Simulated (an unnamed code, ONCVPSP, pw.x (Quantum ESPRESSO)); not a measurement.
**W: does the ONCV potential hold in the solid?**

- Element: tungsten
- Generator: ONCVPSP 4.0.1.1 (patched build)
- Type: optimised norm-conserving Vanderbilt (ONCV)
- Functional: PBE
- Relativity: scalar-relativistic
- Frozen core: [Kr] 4d10 4f14
- Valence charge: 14
- Reference configuration: 5s2 5p6 5d4 6s1 6p1
- Partial waves: 5s+6s: rc 2.00 bohr, ncon 4, nbas 7, qcut 7.8 1/bohr, 2 projectors; 5p+6p: rc 2.45 bohr, ncon 4, nbas 9, qcut 5.5 1/bohr, 2 projectors; 5d: rc 2.15 bohr, ncon 5, nbas 10, qcut 6.2 1/bohr, 1 projector
- Local potential: polynomial inside 1.50 bohr (lpopt 5, dvloc0 0 Ha)
- Core correction: Teter function, fcfact 4, rcfact 1.25

Crystal test: fcc W in pw.x 7.5, no spin, 14³ k-points, Fermi–Dirac smearing 0.01 Ry, cutoffs 50/200 Ry. The reference is all-electron LAPW (unnamed code) with the same functional, mesh and smearing; V0 and B0 come from Birch–Murnaghan fits to the pressures at five volumes. Errors are pseudo minus all-electron; Δ is the rms difference of the E(V) curves that follow from these fits, minima aligned, over ±6 % about the mean V0. Mesh and smearing are coarse, so the numbers serve the comparison and aren't converged zero-temperature values; the lattice is a test structure that the element need not adopt.

All-electron: a0 = 4.039 Å (V0 = 16.47 Å³/atom), B0 = 280.9 GPa.

Task: How far does the potential miss the all-electron equation of state?

Result: mean pressure error (GPa): -2.53; a0 (Å): 4.027; a0 error (%): -0.30; B0 error (%): +0.3; Δ (meV/atom): 9.2. Atomic configuration tests: 1 of 4 tests not solved or not reliable.

```json
{"V (Å³/atom)": "15.654", "P all-electron (GPa)": "15.90", "P pseudo (GPa)": "12.88"}
{"V (Å³/atom)": "16.066", "P all-electron (GPa)": "7.42", "P pseudo (GPa)": "4.67"}
{"V (Å³/atom)": "16.478", "P all-electron (GPa)": "-0.06", "P pseudo (GPa)": "-2.56"}
{"V (Å³/atom)": "16.890", "P all-electron (GPa)": "-6.66", "P pseudo (GPa)": "-8.93"}
{"V (Å³/atom)": "17.302", "P all-electron (GPa)": "-12.47", "P pseudo (GPa)": "-14.57"}
```

Task: At the middle volume, how do free energy and pressure move when the wave cutoff is lowered (ecutrho kept at four times it)?

Result:

```csv
cutoff (Ry),shift of F (meV/atom),shift of P (GPa)
22,+1657.7,-58.29
30,+229.1,-10.82
40,+15.2,-1.08
```

Input at the middle volume:

```
&control
  calculation='scf', prefix='x', pseudo_dir='./', outdir='./tmp', tstress=.true., disk_io='low'
/
&system
  ibrav=0, nat=1, ntyp=1, ecutwfc=50, ecutrho=200, nbnd=15,
  occupations='smearing', smearing='fd', degauss=0.01
/
&electrons
  conv_thr=1e-09, mixing_beta=0.4, electron_maxstep=70
/
ATOMIC_SPECIES
W 1.0 W.UPF
CELL_PARAMETERS angstrom
  0.00000000 2.01972156 2.01972156
  2.01972156 0.00000000 2.01972156
  2.01972156 2.01972156 0.00000000
ATOMIC_POSITIONS crystal
W 0.0000 0.0000 0.0000
K_POINTS automatic
14 14 14 0 0 0
```

```bash
pw.x < W.scf.in > W.scf.out
```

Lines of the output:

```
Message from routine setup:
     using ibrav=0 with symmetry is DISCOURAGED, use correct ibrav instead
     lattice parameter (alat)  =       5.3977  a.u.
     unit-cell volume          =     111.1991 (a.u.)^3
     number of electrons       =        14.00
     number of Kohn-Sham states=           15
     kinetic-energy cutoff     =      50.0000  Ry
     charge density cutoff     =     200.0000  Ry
     scf convergence threshold =      1.0E-09
     Exchange-correlation= PBE
     number of k points=   104  Fermi-Dirac smearing, width (Ry)=  0.0100
     iteration #  1     ecut=    50.00 Ry     beta= 0.40
     total energy              =    -145.72705877 Ry
     estimated scf accuracy    <       0.08098088 Ry
     iteration #  2     ecut=    50.00 Ry     beta= 0.40
     total energy              =    -145.72849293 Ry
     estimated scf accuracy    <       0.01054283 Ry
     iteration #  3     ecut=    50.00 Ry     beta= 0.40
     total energy              =    -145.72993043 Ry
     estimated scf accuracy    <       0.00048702 Ry
     iteration #  4     ecut=    50.00 Ry     beta= 0.40
     total energy              =    -145.72995973 Ry
     estimated scf accuracy    <       0.00001357 Ry
     iteration #  5     ecut=    50.00 Ry     beta= 0.40
     total energy              =    -145.72996339 Ry
     estimated scf accuracy    <       0.00000041 Ry
     iteration #  6     ecut=    50.00 Ry     beta= 0.40
     total energy              =    -145.72996344 Ry
     estimated scf accuracy    <          3.3E-09 Ry
     iteration #  7     ecut=    50.00 Ry     beta= 0.40
     the Fermi energy is    21.0088 ev
!    total energy              =    -145.72996344 Ry
     estimated scf accuracy    <          5.5E-10 Ry
     smearing contrib. (-TS)   =      -0.00527434 Ry
     The total energy is F=E-TS. E is the sum of the following terms:
     one-electron contribution =     -19.44099776 Ry
     hartree contribution      =      17.10581613 Ry
     xc contribution           =     -25.66632801 Ry
     ewald contribution        =    -117.72317946 Ry
     convergence has been achieved in   7 iterations
          total   stress  (Ry/bohr**3)                   (kbar)     P=      -25.61
```

The run at the middle volume (104 k-points, 7 iterations) took about 17 s on one core of a shared host (Neoverse-N1, 64 threads, 124 GiB, load 57).
